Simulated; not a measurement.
Computed with an electronic-structure code, DFT PBE, scalar-relativistic, plane waves, PAW. All cells share a 420 eV cutoff and Γ-centred k meshes spaced about 0.3 Å⁻¹ or finer (0.25 for metals, 2π included). No spin polarisation in the final relaxations.

All energies are static (0 K, no zero-point motion). All come from trial cells, and lower structures may exist.

Question: Order these relaxed structures of Ta₂PbO₃ by energy, lowest first, with the energy over the lowest of them.
A.

```
Ta Pb O
1.0
     6.61861    0.00000    0.00000
    -3.30931    5.73189    0.00000
     0.00000    0.00000    3.00329
Ta Pb O
2 1 3
Cartesian
  0.0000 3.8213 1.5016
  3.3093 1.9106 1.5016
  0.0000 0.0000 0.0000
  3.3093 0.0000 1.5016
  -1.6547 2.8659 1.5016
  1.6547 2.8659 1.5016
```

B.

```
Ta Pb O
1.0
     3.64911    0.00000    0.00000
    -1.82456    3.16022    0.00000
     0.00000    0.00000    7.66946
Ta Pb O
2 1 3
Direct
  0.66667 0.33333 0.61659
  0.33333 0.66667 0.38341
  0.00000 0.00000 0.00000
  0.66667 0.33333 0.33446
  0.33333 0.66667 0.66554
  0.00000 0.00000 0.50000
```

C.

```
Ta Pb O
1.0
     2.60564   -4.67332    0.00000
     2.60564    4.67332    0.00000
    -1.82654    0.00000    7.24388
Ta Pb O
4 2 6
Direct
  0.00000 0.00000 0.50000
  0.35644 0.64356 0.50000
  0.64356 0.35644 0.50000
  0.50000 0.50000 0.00000
  0.83274 0.16726 0.00000
  0.16726 0.83274 0.00000
  0.28423 0.93465 0.35493
  0.06535 0.71577 0.64507
  0.71577 0.06535 0.64507
  0.93465 0.28423 0.35493
  0.59953 0.59953 0.29037
  0.40047 0.40047 0.70963
```

D.

```
Ta Pb O
1.0
     3.45965    0.00000    0.00000
    -1.72983    2.99615    0.00000
     0.00000    0.00000    8.77022
Ta Pb O
2 1 3
Direct
  0.33333 0.66667 0.34863
  0.33333 0.66667 0.65137
  0.00000 0.00000 0.00000
  0.66667 0.33333 0.31806
  0.66667 0.33333 0.68194
  0.00000 0.00000 0.50000
```

Answer: C (0 meV/atom), B (40 meV/atom), D (54 meV/atom), A (67 meV/atom). Forms: C C2/m; B P-3m1; D P-6m2; A P6/mmm. Counting O atoms around Pb and Ta (those within 1.25 times the shortest such distance or 1.15 times the sum of covalent radii; a plus sign parts nearer from farther groups; the shortest distance is added where it exceeds 1.18 times the sum of covalent radii; a slash parts the counts of unlike sites): C has Ta 2/6, Pb 2 from 2.6 Å; B has Ta 7, Pb 6+2 from 3.3 Å; D has Ta 3+3, Pb 6 from 3.4 Å; A has Ta 3, Pb 12 from 3.6 Å.

For metals, differences of a few meV/atom aren't resolved. Spin–orbit coupling, which can matter for Pb and Ta, is left out. A magnetic state wasn't ruled out in cells without spin, among them C2/m. Cells relaxed within their symmetry can be saddle points. Some structure types and database cells were kept out of the candidates from the start, so a known form may be missing.

Run times: 8 of the runs behind this (inputs of 6 to 12 atoms; 2 unconverged or failed) lasted 14 to 73 s of wall time each (median 27 s), on 1 to 4 threads of AMD EPYC 9R45 (Zen 5) or Intel Xeon at 2.5 GHz (Skylake/Cascade Lake). Launch command of the longest: `dft run input.yaml --threads 4 --pin off --max-ram 10240MiB --backend cpu --events-out ev --progress --plain --runs-dir out`. The hosts were shared, so the times are rough. The program was a development build.
